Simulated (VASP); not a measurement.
# VN in VASP: work function with PBE

Aim: the work function of VN with PBE.

Everything below comes from runs of VASP 6.6.1. Logs are shortened: lines on timing, memory, paths and dates and some standing lists are left out, and cuts for length are marked.

## (1) The structure

The cell holds a slab with vacuum, 6 atoms: a = 2.912 Å, b = 2.912 Å, c = 18.019 Å, α = 90.00°, β = 90.00°, γ = 90.00°.

The cell was built by a generator and needn't be a form met in nature.

## (2) Work function, PBE

The input, INCAR:

```
ALGO     = Normal         # electronic algorithm
DIPOL    = 0.5 0.5 0.500
EDIFF    = 1E-6           # SCF threshold, eV
ENCUT    = 520            # plane-wave cutoff, eV
GGA      = PE             # functional
IDIPOL   = 3            
ISIF     = 2              # what is computed and relaxed
ISMEAR   = 1              # smearing method
KPAR     = 2            
LASPH    = True           # aspherical terms in the spheres
LCHARG   = True           # write CHGCAR
LDIPOL   = True         
LREAL    = False          # projectors in reciprocal space
LVACPOTAV= True         
LVHAR    = True         
LWAVE    = False          # write WAVECAR
NELM     = 100            # most SCF steps
PREC     = Accurate       # precision mode
SIGMA    = 0.1            # smearing width, eV
```

The input, KPOINTS:

```
k-points
0
Gamma
  11 11 1
```

The input, POSCAR:

```
VN                                      
1.0
    2.9124880100      0.0000000000      0.0000000000
    0.0000000000      2.9124880100      0.0000000000
    0.0000000000      0.0000000000     18.0188800000
  V               N             
     3     3
Selective dynamics
Direct
     0.0000000000000000    0.0000000000000000    0.3857065500000019   F   F   F
     0.5000000000000000    0.5000000000000000    0.4992680303276476   T   T   T
     0.0000000000000000    0.0000000000000000    0.6045646716007848   T   T   T
     0.5000000000000000    0.5000000000000000    0.3857065500000019   F   F   F
     0.0000000000000000    0.0000000000000000    0.4964456837310109   T   T   T
     0.5000000000000000    0.5000000000000000    0.6184291091647581   T   T   T
```

Potentials or basis: VASP PAW PBE potentials, release 64 (V_sv, N).

Started as:

```
> cat potpaw_PBE.64/V_sv/POTCAR potpaw_PBE.64/N/POTCAR > POTCAR
> mpirun -np 2 vasp_std > vasp.out
```

OUTCAR:

```text
EDIFF = 1E-6
   ENCUT = 520
   GGA = PE
   ISIF = 2
   ISMEAR = 1
   LASPH = True
   LREAL = False
   NELM = 100
   PREC = Accurate

 ion  position               nearest neighbor table
   1  0.000  0.000  0.386-   5 2.00   4 2.06   4 2.06   4 2.06   4 2.06   2 2.90   2 2.90   2 2.90
                             2 2.90
   2  0.500  0.500  0.499-   4 2.05   5 2.06   5 2.06   5 2.06   5 2.06   6 2.15   3 2.80   3 2.80
                             3 2.80   3 2.80   1 2.90   1 2.90   1 2.90   1 2.90
   3  0.000  0.000  0.605-   5 1.95   6 2.07   6 2.07   6 2.07   6 2.07   2 2.80   2 2.80   2 2.80
                             2 2.80
   4  0.500  0.500  0.386-   2 2.05   1 2.06   1 2.06   1 2.06   1 2.06
   5  0.000  0.000  0.496-   3 1.95   1 2.00   2 2.06   2 2.06   2 2.06   2 2.06
   6  0.500  0.500  0.618-   3 2.07   3 2.07   3 2.07   3 2.07   2 2.15

  LATTYP: Found a simple tetragonal cell.
 ALAT       =     2.9124880100
 C/A-ratio  =     6.1867653835

  Lattice vectors:

 A1 = (   2.9124880100,   0.0000000000,   0.0000000000)
 A2 = (   0.0000000000,   2.9124880100,   0.0000000000)
 A3 = (   0.0000000000,   0.0000000000,  18.0188800000)

Analysis of symmetry for initial positions (statically):
=====================================================================
 Subroutine PRICEL returns:
 Original cell was already a primitive cell.

 Routine SETGRP: Setting up the symmetry group for a
 simple tetragonal supercell.

 Subroutine GETGRP returns: Found  8 space group operations
 (whereof  8 operations were pure point group operations)
 out of a pool of 16 trial point group operations.

The static configuration has the point symmetry C_4v.

Analysis of symmetry for dynamics (positions and initial velocities):
=====================================================================
 Subroutine PRICEL returns:
 Original cell was already a primitive cell.

 Routine SETGRP: Setting up the symmetry group for a
 simple tetragonal supercell.

 Subroutine GETGRP returns: Found  8 space group operations
 (whereof  8 operations were pure point group operations)
 out of a pool of 16 trial point group operations.

The dynamic configuration has the point symmetry C_4v.

Analysis of constrained symmetry for selective dynamics:
=====================================================================
 Subroutine PRICEL returns:
 Original cell was already a primitive cell.

 Routine SETGRP: Setting up the symmetry group for a
 simple tetragonal supercell.

 Subroutine GETGRP returns: Found  8 space group operations
 (whereof  8 operations were pure point group operations)
 out of a pool of 16 trial point group operations.

The constrained configuration has the point symmetry C_4v.

 Subroutine INISYM returns: Found  8 space group operations
 (whereof  8 operations are pure point group operations),
 and found     1 'primitive' translations

----------------------------------------------------------------------------------------

                                     Primitive cell

  volume of cell :     152.8467

  direct lattice vectors                    reciprocal lattice vectors
     2.912488010  0.000000000  0.000000000     0.343349053  0.000000000  0.000000000
     0.000000000  2.912488010  0.000000000     0.000000000  0.343349053  0.000000000
     0.000000000  0.000000000 18.018880000     0.000000000  0.000000000  0.055497345

  length of vectors
     2.912488010  2.912488010 18.018880000     0.343349053  0.343349053  0.055497345

  position of ions in fractional coordinates (direct lattice)
     0.000000000  0.000000000  0.385706550
     0.500000000  0.500000000  0.499268030
     0.000000000  0.000000000  0.604564672
     0.500000000  0.500000000  0.385706550
     0.000000000  0.000000000  0.496445684
     0.500000000  0.500000000  0.618429109

  ion indices of the primitive-cell ions
   primitive index   ion index
                 1           1
                 2           2
                 3           3
                 4           4
                 5           5
                 6           6

----------------------------------------------------------------------------------------

 KPOINTS: k-points

Automatic generation of k-mesh.
 Grid dimensions read from file:
 generate k-points for:   11   11    1

 Generating k-lattice:

  Cartesian coordinates                     Fractional coordinates (reciprocal lattice)
     0.031213550  0.000000000  0.000000000     0.090909091  0.000000000  0.000000000
     0.000000000  0.031213550  0.000000000     0.000000000  0.090909091  0.000000000
     0.000000000  0.000000000  0.055497345     0.000000000  0.000000000  1.000000000

  Length of vectors
     0.031213550  0.031213550  0.055497345

  Shift w.r.t. Gamma in fractional coordinates (k-lattice)
     0.000000000  0.000000000  0.000000000

 Subroutine IBZKPT returns following result:
 ===========================================

 Found     21 irreducible k-points:

 Following reciprocal coordinates:
            Coordinates               Weight
  0.000000  0.000000  0.000000      1.000000
  0.090909  0.000000  0.000000      4.000000
  0.181818  0.000000  0.000000      4.000000
  0.272727  0.000000  0.000000      4.000000
  0.363636  0.000000  0.000000      4.000000
  0.454545  0.000000  0.000000      4.000000
[... 13 lines left out ...]
  0.454545  0.363636  0.000000      8.000000
  0.454545  0.454545  0.000000      4.000000
   k-points           NKPTS =     21   k-points in BZ     NKDIM =     21   number of bands    NBANDS=     32
   number of dos      NEDOS =    301   number of ions     NIONS =      6
   total plane-waves  NPLWV =  80640
   dimension x,y,z NGX =    24 NGY =   24 NGZ =  140
   dimension x,y,z NGXF=    48 NGYF=   48 NGZF=  280
   ions per type =               3   3
   NGX,Y,Z   is equivalent  to a cutoff of  13.70, 13.70, 12.92 a.u.
   NGXF,Y,Z  is equivalent  to a cutoff of  27.40, 27.40, 25.83 a.u.
 SYSTEM =  unknown system
   PREC   = accura    normal or accurate (medium, high low for compatibility)
   ISTART =      0    job   : 0-new  1-cont  2-samecut
   ICHARG =      2    charge: 1-file 2-atom 10-const
   ISPIN  =      1    spin polarized calculation?
   LNONCOLLINEAR =      F non collinear calculations
   LSORBIT =      F    spin-orbit coupling
   LASPH  =      T    aspherical Exc in radial PAW
   ENCUT  =  520.0 eV  38.22 Ry    6.18 a.u.   5.42  5.42 33.50*2*pi/ulx,y,z
   NELM   =    100;   NELMIN=  2; NELMDL= -5     # of ELM steps
   EDIFF  = 0.1E-05   stopping-criterion for ELM
   LREAL  =      F    real-space projection
   EDIFFG = 0.1E-04   stopping-criterion for IOM
   NSW    =      0    number of steps for IOM
   IBRION =     -1    ionic relax: 0-MD 1-quasi-New 2-CG
   NFREE  =      0    steps in history (QN), initial steepest desc. (CG)
   ISIF   =      2    stress and relaxation
   ISYM   =      2    0-nonsym 1-usesym 2-fastsym
   POTIM  = 0.5000    time-step for ionic-motion
   TEBEG  =    0.0;   TEEND  =   0.0 temperature during run
   PSTRESS=    0.0 pullay stress
   NELECT =      54.0000    total number of electrons
   NUPDOWN=      -1.0000    fix difference up-down
   EMIN   =  10.00;   EMAX   =-10.00  energy-range for DOS
   EFERMI =   0.00;   METHOD = LEGACY
   ISMEAR =     1;   SIGMA  =   0.10  broadening in eV -4-tet -1-fermi 0-gaus
   EFERMI_NEDOS =   21; number of points for ismear=-14 and -15
   IALGO  =     38    algorithm
   IMIX   =      4    mixing-type and parameters
     AMIX     =   0.40;   BMIX     =  1.00
     AMIX_MAG =   1.60;   BMIX_MAG =  1.00
  volume/ion in A,a.u.               =      25.47       171.91
  Fermi-wavevector in a.u.,A,eV,Ry     =   1.157322  2.187021 18.223552  1.339393
  Thomas-Fermi vector in A             =   2.293934
   LORBIT       =      0    0 simple, 1 ext, 2 COOP (PROOUT), +10 PAW based schemes
   GGA     = PE    functional components
   LHFCALC =     F    Hartree Fock is set to
   AEXX    =    0.0000 exact exchange contribution
   IVDW    =     0    specifies the selected vdW correction
   LEPSILON=     F    determine dielectric tensor
   LRPA    =     F    only Hartree local field effects (RPA)
 non-spin polarized calculation
 Methfessel and Paxton  Order N= 1 SIGMA  =   0.10
  energy-cutoff  :      520.00
  volume of cell :      152.85
 maximum number of plane-waves:      4154
 NGX is ok and might be reduce to    24
   NGX = 11   NGY = 11   NGZ = 67

 dipolmoment           0.000000      0.000000     -0.394265 electrons x Angstroem

 number of electron      54.0000008 magnetization

 dipolmoment           0.000000      0.000000      0.020532 electrons x Angstroem

 Free energy of the ion-electron system (eV)
  ---------------------------------------------------
  ext. energy  EPLUGINS =         0.00000000
  ---------------------------------------------------
  free energy    TOTEN  =       -56.68459827 eV

  energy without entropy =      -56.68186913  energy(sigma->0) =      -56.68368856

 E-fermi :   1.6926     XC(G=0):  -5.7185

 val. band max:        1.6844440565   @ k =   0.3636   0.1818   0.0000
 cond. band min:       1.6953473482   @ k =   0.1818   0.0909   0.0000
 fundamental gap:      0.0109032916
 Fermi energy:         1.6925905821

 k-point     1 :       0.0000    0.0000    0.0000
  band No.  band energies     occupation
      1     -63.6104      2.00000
      2     -63.5720      2.00000
      3     -63.4472      2.00000
      4     -37.5439      2.00000
      5     -37.4457      2.00000
      6     -37.3969      2.00000
[... 24 lines left out ...]
     31       1.4138      2.00058
     32       1.9075     -0.00959

 k-point     2 :       0.0909    0.0000    0.0000
  band No.  band energies     occupation
      1     -63.6080      2.00000
      2     -63.5694      2.00000
      3     -63.4464      2.00000
      4     -37.5401      2.00000
      5     -37.4707      2.00000
      6     -37.3980      2.00000
[... 24 lines left out ...]
     31       1.7907     -0.04605
     32       2.4036     -0.00000
[... 628 lines left out ...]
     31       2.9743     -0.00000
     32       3.0987     -0.00000

 k-point    21 :       0.4545    0.4545    0.0000
  band No.  band energies     occupation
      1     -63.5580      2.00000
      2     -63.5140      2.00000
      3     -63.4155      2.00000
      4     -37.6423      2.00000
      5     -37.6416      2.00000
      6     -37.5476      2.00000
[... 24 lines left out ...]
     31       3.0270     -0.00000
     32       3.0694     -0.00000

------------------------ aborting loop because EDIFF is reached ----------------------------------------

  FORCE on cell =-STRESS in cart. coord.  units (eV):
  Direction    XX          YY          ZZ          XY          YZ          ZX
  --------------------------------------------------------------------------------------
  -------------------------------------------------------------------------------------
  Total       -6.3004427     -6.3004427     -0.0934646      0.0000000      0.0000000      0.0000000
  in kB      -66.0428129    -66.0428129     -0.9797194      0.0000000      0.0000000      0.0000000
  external PRESSURE =     -44.3551151 kB  Pullay stress =       0.0000000 kB

 VOLUME and BASIS-vectors are now :
 -----------------------------------------------------------------------------
  energy-cutoff  :      520.00
  volume of cell :      152.85
      direct lattice vectors                 reciprocal lattice vectors
     2.912488010  0.000000000  0.000000000     0.343349053  0.000000000  0.000000000
     0.000000000  2.912488010  0.000000000     0.000000000  0.343349053  0.000000000
     0.000000000  0.000000000 18.018880000     0.000000000  0.000000000  0.055497345

 POSITION                                       TOTAL-FORCE (eV/Angst)
 -----------------------------------------------------------------------------------
      0.00000      0.00000      6.95000        -0.000000     -0.000000      1.430938
      1.45624      1.45624      8.99625        -0.000000      0.000000      0.008892
      0.00000      0.00000     10.89358        -0.000000     -0.000000     -0.014236
      1.45624      1.45624      6.95000        -0.000000      0.000000     -1.421641
      0.00000      0.00000      8.94540         0.000000     -0.000000     -0.008497
      1.45624      1.45624     11.14340        -0.000000     -0.000000      0.004544
 -----------------------------------------------------------------------------------
    total drift:                                0.000000      0.000000      0.000388

  FREE ENERGIE OF THE ION-ELECTRON SYSTEM (eV)
  ---------------------------------------------------
  free  energy   TOTEN  =       -56.6845982706 eV

  energy  without entropy=      -56.6818691323  energy(sigma->0) =      -56.68368856

 vacuum level on the upper side and lower side of the slab         5.552         5.113
```

Wall time 89 s (2 MPI ranks of AMD EPYC 9R45 (Zen 5), shared host); peak memory 0.28 GiB.

Results:

* Free energy: -56.6846 eV
* Largest force: 1.431 eV/Å
* Band gap on the k mesh: none (metal or under the smearing width)
* Work function of the upper face: 3.86 eV
* Work function of the lower face: 3.42 eV

Forces on the atoms (eV/Å):
```
V    0.000  0.000  1.431
V    0.000  0.000  0.009
V    0.000  0.000 -0.014
N    0.000  0.000 -1.422
N    0.000  0.000 -0.008
N    0.000  0.000  0.005
```

Levels at points of the mesh, in eV from the Fermi level:
```csv
k point,band 24,band 25,band 26,band 27,band 28,band 29,band 30,band 31
"(0.00, 0.00, 0.00)",-2.45,-2.15,-2.15,-1.56,-0.68,-0.68,-0.49,-0.28
```

Caveat: the run has no spin polarisation. With open d or f shells a metallic result of PBE can be an artefact of self-interaction; +U or a hybrid may open a gap.
